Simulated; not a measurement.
# TiSi: pressure up to the limit of the methods, part 2 of 2

How does TiSi (CsCl type) answer strong compression? Methods of the runs shown: PAW. Its runs: cell relaxed at zero pressure (PAW); volume scaled by 1 (PAW); volume scaled by 0.9 (PAW); volume scaled by 0.8 (PAW); volume scaled by 0.7 (PAW); volume scaled by 0.6 (PAW); volume scaled by 0.5 (PAW); volume scaled by 0.4 (PAW).

DFT PBE; a cell built from a prototype (CsCl type), not taken from measurement. The steps go on from the part before.

### Step 8. Volume scaled by 0.6, PAW

input.yaml

```yaml
crystal:
  lattice:
    - [2.626645206, 0.0, 0.0]
    - [0.0, 2.626645206, 0.0]
    - [0.0, 0.0, 2.626645206]
  atoms:
    - { symbol: Ti, position: [0.0, 0.0, 0.0] }
    - { symbol: Si, position: [0.5, 0.5, 0.5] }
kpoints:
  mp_grid: { grid: [14, 14, 14] }
scf:
  occupations: { method: fermi_dirac, width: 0.05 }
hamiltonian:
  xc: pbe
  pseudopotentials: { kind: paw }
output:
  forces: true
  stress: true
  eigenvalues: true
  populations: true
```

Run with:

```console
$ dft run input.yaml --threads 1 --pin off --max-ram 2048MiB --backend cpu --events-out ev --progress --plain --runs-dir out
```

Output, cut to the lines that bear on the results:

```text
[...]
Pseudopotentials: kind: paw
Pseudopotential: Ti, paw, valence charge 12, recommended cutoff 420 eV (normal)
Pseudopotential: Si, paw, valence charge 4, recommended cutoff 420 eV (normal)
Functional definition: PBE
[...]
Crystal: 2 atoms, lattice volume = 18.122 Å³
Basis set: ecut = 420 eV, 365 PW (Γ), exchange–correlation on 36×36×36 points (8 copies of the dense FFT grid, shifted against one another)
Bands: 12, of which v1, the nominal top of the filled ones, is band 8 counted from 1 (7 counted from 0)
Symmetry: 48 space group operations
Space group: Pm-3m (ITA 221), of the structure as read, at distance tolerance 2.6e-5 Å
k-points: 120 of 2744
[...]
SCF iter   1: F=—  HF=-3131.819118 eV  |F-HF|=—  |Δ(HF+E_count)|=         —  Δρ=1.98e-2  dr2=9.02e-2  ethr=1.77e-3  ⟨swp⟩=5.1  Hψ=7728  notcnv=0
[...]
SCF iter   6: F=-3131.793567 eV  HF=-3131.793567 eV  |F-HF|=3.77e-11  |Δ(HF+E_count)|=   1.51e-8  Δρ=1.49e-6  dr2=1.89e-10  ethr=6.25e-10  ⟨swp⟩=5.3  Hψ=6325  notcnv=0
[...]
SCF converged after 6 iterations
Free energy (F): -3131.793567 eV
[...]
E sigma→0 (E₀):  -3131.786936 eV
Entropy (-TS):   -0.013262 eV (-6.631 meV/atom)
Fermi energy:    22.508640 eV
[...]
--- Forces (eV/Å), atoms counted from 1 ---
  atom   1  Ti    -0.00000000     0.00000000     0.00000000
  atom   2  Si     0.00000000     0.00000000    -0.00000000
[...]
--- Stress (GPa, compression-positive) ---
      170.689337       0.000000       0.000000
        0.000000     170.689337       0.000000
        0.000000       0.000000     170.689337
  P = ⅓ Tr σ = 170.6893 GPa (1706.893 kbar)
--- Band table (eV; the first three rows and the last of 120) ---
  k-point 0: bands = ["-33.1238", "-9.1015", "-9.1015", "-9.1015", "8.3944", "18.7194", "18.7194", "25.8476", "25.8476", "25.8476", "27.4272", "27.4272"]
[...]
--- Löwdin populations: 2 sites ---
  site symbol       q [e]
     0     Ti     12.1228
     1     Si      3.7164
  spilling = 0.010049 (of n_electrons = 16.000000)
```

It took 1.9 s on 1 thread of Arm Neoverse V2, shared host; peak memory 0.31 GiB.

This run gives: pressure 170.69 GPa; no gap.

### Step 9. Volume scaled by 0.5, PAW

Edit input.yaml of step 8 so:

```diff
@@ -2,5 +2,5 @@
   lattice:
-    - [2.626645206, 0.0, 0.0]
-    - [0.0, 2.626645206, 0.0]
-    - [0.0, 0.0, 2.626645206]
+    - [2.471767774, 0.0, 0.0]
+    - [0.0, 2.471767774, 0.0]
+    - [0.0, 0.0, 2.471767774]
   atoms:
```

Run with:

```console
$ dft run input.yaml --threads 1 --pin off --max-ram 2048MiB --backend cpu --events-out ev --progress --plain --runs-dir out
```

Output, cut to the lines that bear on the results:

```text
[...]
Pseudopotentials: kind: paw
Pseudopotential: Ti, paw, valence charge 12, recommended cutoff 420 eV (normal)
Pseudopotential: Si, paw, valence charge 4, recommended cutoff 420 eV (normal)
Functional definition: PBE
[...]
Crystal: 2 atoms, lattice volume = 15.102 Å³
Basis set: ecut = 420 eV, 305 PW (Γ), exchange–correlation on 36×36×36 points (8 copies of the dense FFT grid, shifted against one another)
Bands: 12, of which v1, the nominal top of the filled ones, is band 8 counted from 1 (7 counted from 0)
Symmetry: 48 space group operations
Space group: Pm-3m (ITA 221), of the structure as read, at distance tolerance 2.5e-5 Å
k-points: 120 of 2744
[...]
SCF iter   1: F=—  HF=-3127.395944 eV  |F-HF|=—  |Δ(HF+E_count)|=         —  Δρ=5.66e-2  dr2=3.67e-1  ethr=1.77e-3  ⟨swp⟩=5.4  Hψ=8452  notcnv=0
[...]
SCF iter   7: F=-3127.271964 eV  HF=-3127.271964 eV  |F-HF|=4.37e-11  |Δ(HF+E_count)|=   3.82e-9  Δρ=1.37e-6  dr2=1.45e-10  ethr=1.63e-10  ⟨swp⟩=1.9  Hψ=4595  notcnv=0
[...]
SCF converged after 7 iterations
Free energy (F): -3127.271964 eV
[...]
E sigma→0 (E₀):  -3127.266701 eV
Entropy (-TS):   -0.010527 eV (-5.264 meV/atom)
Fermi energy:    26.958353 eV
[...]
--- Forces (eV/Å), atoms counted from 1 ---
  atom   1  Ti    -0.00000000     0.00000000     0.00000000
  atom   2  Si    -0.00000000    -0.00000000     0.00000000
[...]
--- Stress (GPa, compression-positive) ---
      326.475425       0.000000       0.000000
        0.000000     326.475425       0.000000
        0.000000       0.000000     326.475425
  P = ⅓ Tr σ = 326.4754 GPa (3264.754 kbar)
--- Band table (eV; the first three rows and the last of 120) ---
  k-point 0: bands = ["-28.7310", "-4.3744", "-4.3744", "-4.3744", "12.2593", "21.9259", "21.9259", "30.7388", "30.7388", "30.7388", "33.4610", "33.4610"]
[...]
--- Löwdin populations: 2 sites ---
  site symbol       q [e]
     0     Ti     12.3513
     1     Si      3.4643
  spilling = 0.011526 (of n_electrons = 16.000000)
```

Wall time 2.1 s (1 thread of Arm Neoverse V2, shared host); peak memory 0.3 GiB.

Result: pressure 326.48 GPa; no gap.

### Step 10. Volume scaled by 0.4, PAW

input.yaml

```yaml
crystal:
  lattice:
    - [2.2945859398, 0.0, 0.0]
    - [0.0, 2.2945859398, 0.0]
    - [0.0, 0.0, 2.2945859398]
  atoms:
    - { symbol: Ti, position: [0.0, 0.0, 0.0] }
    - { symbol: Si, position: [0.5, 0.5, 0.5] }
kpoints:
  mp_grid: { grid: [14, 14, 14] }
  band_path:
    path:
      - [0.0, 0.0, 0.0]
      - [0.0, 0.5, 0.0]
      - [0.5, 0.5, 0.0]
      - [0.0, 0.0, 0.0]
      - [0.5, 0.5, 0.5]
      - [0.0, 0.5, 0.0]
      - [0.5, 0.5, 0.5]
      - [0.5, 0.5, 0.0]
    npoints: 8
scf:
  occupations: { method: fermi_dirac, width: 0.05 }
hamiltonian:
  xc: pbe
  pseudopotentials: { kind: paw }
output:
  forces: true
  stress: true
  eigenvalues: true
  populations: true
  dos: { projected: true, de: 0.2, e_range: [-14, 8] }
```

Run with:

```console
$ dft run input.yaml --threads 1 --pin off --max-ram 2048MiB --backend cpu --events-out ev --progress --plain --runs-dir out
```

Output:

```text
Engine: dft
Pseudopotentials: kind: paw
Pseudopotential: Ti, paw, valence charge 12, recommended cutoff 420 eV (normal)
Pseudopotential: Si, paw, valence charge 4, recommended cutoff 420 eV (normal)
Functional definition: PBE
  parameter kappa = 0.804
  parameter beta = 0.06672455060314922
  exchange = pbe_x(kappa = kappa, mu = beta*pi^2/3)
  correlation = pbe_c(beta = beta)
Crystal: 2 atoms, lattice volume = 12.081 Å³
Basis set: ecut = 420 eV, 251 PW (Γ), exchange–correlation on 32×32×32 points (8 copies of the dense FFT grid, shifted against one another)
Bands: 12, of which v1, the nominal top of the filled ones, is band 8 counted from 1 (7 counted from 0)
Symmetry: 48 space group operations
Space group: Pm-3m (ITA 221), of the structure as read, at distance tolerance 2.3e-5 Å
k-points: 120 of 2744
Non-local potential: Ti, projectors of the file, l = 0: 3, l = 1: 2, l = 2: 3, l = 3: 1
Non-local potential: Si, projectors of the file, l = 0: 2, l = 1: 2, l = 2: 2
PAW form: soft (Blöchl's): semilocal exchange-correlation on the pseudo side does not see the compensation charge
PAW one-centre angular grid: Ti, 590 points (default); XC on 64 Gauss nodes
PAW one-centre angular grid: Si, 110 points (default); XC on 64 Gauss nodes
Initial density: superposition of atomic densities (neutral atoms: chi_scale 0, normalization atom), corrected by the library's trained network
Initial wavefunctions: pseudopotential atomic-orbital guess
Functional: x = pbe(κ = 0.804, μ = 0.2195149727645171), c = pbe(β = 0.06672455060314922)
SCF iter   1: F=—  HF=-3117.816733 eV  |F-HF|=—  |Δ(HF+E_count)|=         —  Δρ=2.51e-1  dr2=3.18e0  ethr=1.77e-3  ⟨swp⟩=5.9  Hψ=8753  notcnv=0
preconditioner: auto → none  [metal: Δε(μ)=0.052 eV  Ē_g=22.842 eV  σ=0.050 eV  W_gap=0.24  n_scr=6 (ndim 8)  ℏωp=40.0 eV  f_vac=0.003  D(μ)=1.39/eV (n_scr^D=18)  sad-step TF]
SCF iter   2: F=—  HF=-3118.553241 eV  |F-HF|=—  |Δ(HF+E_count)|=   7.37e-1  Δρ=1.52e-1  dr2=1.24e0  ethr=1.77e-3  ⟨swp⟩=2.8  Hψ=3462  notcnv=0  defer=23
SCF iter   3: F=—  HF=-3118.518898 eV  |F-HF|=—  |Δ(HF+E_count)|=   3.43e-2  Δρ=1.93e-2  dr2=3.18e-2  ethr=1.77e-3  ⟨swp⟩=3.2  Hψ=2994  notcnv=0  defer=23
SCF iter   4: F=—  HF=-3118.507599 eV  |F-HF|=—  |Δ(HF+E_count)|=   1.13e-2  Δρ=7.73e-3  dr2=6.55e-3  ethr=1.99e-4  ⟨swp⟩=2.9  Hψ=3502  notcnv=0  defer=23
SCF iter   5: F=—  HF=-3118.505055 eV  |F-HF|=—  |Δ(HF+E_count)|=   2.54e-3  Δρ=1.73e-3  dr2=2.96e-4  ethr=4.10e-5  ⟨swp⟩=2.4  Hψ=2546  notcnv=0  defer=23
SCF iter   6: F=—  HF=-3118.504938 eV  |F-HF|=—  |Δ(HF+E_count)|=   1.17e-4  Δρ=2.98e-4  dr2=8.24e-6  ethr=1.85e-6  ⟨swp⟩=2.4  Hψ=2102  notcnv=0  defer=23
SCF iter   7: F=—  HF=-3118.505075 eV  |F-HF|=—  |Δ(HF+E_count)|=   1.37e-4  Δρ=2.41e-5  dr2=5.73e-8  ethr=6.25e-10  ⟨swp⟩=6.2  Hψ=9113  notcnv=0
SCF iter   8: F=-3118.505075 eV  HF=-3118.505075 eV  |F-HF|=5.46e-11  |Δ(HF+E_count)|=   2.13e-8  Δρ=9.26e-7  dr2=8.26e-11  ethr=3.58e-10  ⟨swp⟩=2.6  Hψ=5165  notcnv=0
SCF 1 converged in 8 iterations: F = -3118.505075 eV  dr2 = 8.26e-11
NSCF: frozen V_eff on 57 k-points
SCF converged after 8 iterations
Free energy (F): -3118.505075 eV
Harris-Foulkes:  -3118.505075 eV  (|F-HF|=5.46e-11)
Internal energy: -3118.497047 eV  (E = F + TS)
E sigma→0 (E₀):  -3118.501061 eV
Entropy (-TS):   -0.008028 eV (-4.014 meV/atom)
Fermi energy:    33.288294 eV
--- Per-component energies (eV) ---
  E_band       = 180.064555
  E_kinetic    = 392.467673
  E_local      = -425.376902  (includes V_loc(G=0)·N_el)
  E_nonlocal   = 55.052330
  E_hartree    = 276.031484
  E_xc         = -175.271964
  E_vxc        = -198.586784  (∫ρ·V_xc dr)
  E_paw        = -1575.403977  (= ΣΔE_a)
  E_vpaw       = -195.554608  (= ΣTr[D̂ρ^β])
  E_aug_tail   = 0.000189  (compensation charges beyond the density's cutoff)
  E_ewald      = -1665.995880
  E_smearing   = -0.008028  (= −TS)
  E_closure    = 0.000000  (closes the sum)
  Σ components = -3118.505075   (vs F -3118.505075, Δ=0.00e0)
--- Forces (eV/Å), atoms counted from 1 ---
  atom   1  Ti    -0.00000000    -0.00000000    -0.00000000
  atom   2  Si     0.00000000     0.00000000     0.00000000
  max |Σ_I F_I| component: 2.96e-31 eV/Å
--- Stress (GPa, compression-positive) ---
      641.641360      -0.000000       0.000000
       -0.000000     641.641360       0.000000
        0.000000       0.000000     641.641360
  P = ⅓ Tr σ = 641.6414 GPa (6416.414 kbar)
--- Band table (eV; the first three rows and the last of 120) ---
  k-point 0: bands = ["-23.0805", "2.1079", "2.1079", "2.1079", "18.5933", "26.3509", "26.3509", "37.5791", "37.5791", "37.5791", "42.4473", "42.4473"]
  k-point 1: bands = ["-23.0454", "1.8715", "2.1260", "2.1260", "18.8270", "26.4634", "26.5358", "37.0274", "37.0274", "37.6304", "41.9969", "42.9919"]
  k-point 2: bands = ["-22.9458", "1.2410", "2.1770", "2.1770", "19.4621", "26.7954", "27.0135", "35.8539", "35.8539", "37.7772", "41.1120", "44.1534"]
  k-point 119: bands = ["-21.0590", "-0.2068", "-0.2068", "-0.2068", "23.1396", "23.1396", "23.1396", "36.0616", "41.9429", "41.9429", "42.5959", "42.5959"]
--- Löwdin populations: 2 sites ---
  site symbol       q [e]
     0     Ti     12.6624
     1     Si      3.1116
  spilling = 0.014127 (of n_electrons = 16.000000)
```

It took 2.1 s on 1 thread of Arm Neoverse V2, shared host; peak memory 0.29 GiB.

Result: pressure 641.64 GPa; no gap.

At the corners of the path (eV, zero at the Fermi level):

```
point  band 5  band 6  band 7  band 8  band 9  band 10  band 11
    Γ  -14.69   -6.94   -6.94    4.29    4.29     4.29     9.16
    X   -9.15   -6.92   -3.54   -1.41   -1.41     4.39     5.45
    M  -12.63   -3.60   -1.81   -1.81   -0.28    -0.28     8.33
    Γ  -14.69   -6.94   -6.94    4.29    4.29     4.29     9.16
    R  -10.15  -10.15  -10.15    2.77    8.65     8.65     9.31
    X   -9.15   -6.92   -3.54   -1.41   -1.41     4.39     5.45
    R  -10.15  -10.15  -10.15    2.77    8.65     8.65     9.31
    M  -12.63   -3.60   -1.81   -1.81   -0.28    -0.28     8.33
```

States per cell in windows of 1 eV (zero at the Fermi level; grid of 0.20 eV, so sharp peaks spill over the borders):

```
from  to  total  Ti 3d  Si 3p
 -10  -9   0.57   0.23   0.08
  -9  -8   0.24   0.12   0.07
  -8  -7   0.34   0.17   0.10
  -7  -6   1.07   0.52   0.30
  -6  -5   1.06   0.61   0.25
  -5  -4   0.65   0.38   0.18
  -4  -3   0.47   0.26   0.14
  -3  -2   0.25   0.12   0.10
  -2  -1   0.88   0.68   0.11
  -1   0   0.81   0.64   0.10
   0   1   1.17   0.84   0.20
   1   2   1.08   0.83   0.13
   2   3   0.77   0.55   0.12
   3   4   0.57   0.39   0.09
   4   5   0.39   0.24   0.07
```

### Step 11. Side by side

| method | volume over the first | volume (Å³/atom) | pressure (GPa) | SCF cycles, by the record's count |
| --- | --- | --- | --- | --- |
| PAW | 1 | 15.102 | 0.01 | 6 |
| PAW | 0.9 | 13.591 | 16.22 | 6 |
| PAW | 0.8 | 12.081 | 42.92 | 6 |
| PAW | 0.7 | 10.571 | 88.90 | 6 |
| PAW | 0.6 | 9.061 | 170.69 | 6 |
| PAW | 0.5 | 7.551 | 326.48 | 7 |
| PAW | 0.4 | 6.041 | 641.64 | 8 |

### Step 12. Results

This closing draws on all 2 parts.

```
                                  quantity      value
         PAW pressure at 0.4 of the volume  641.6 GPa
fitted bulk modulus at zero pressure (PAW)    128 GPa
                   its pressure derivative       3.79
```

What this shows: By PAW the pressure climbs to 642 GPa at 0.4 of the first volume. A third-order Birch-Murnaghan curve fits the range only roughly (B₀ = 128 GPa, B′ = 3.79, misfit at most 2.64 GPa). A fit over so wide a range leans to the high pressures, so B₀ can be off by several per cent. No all-electron run checks these rows here, and frozen cores can fail under such compression. The ions are at rest, and the electrons smeared by 0.05 eV.
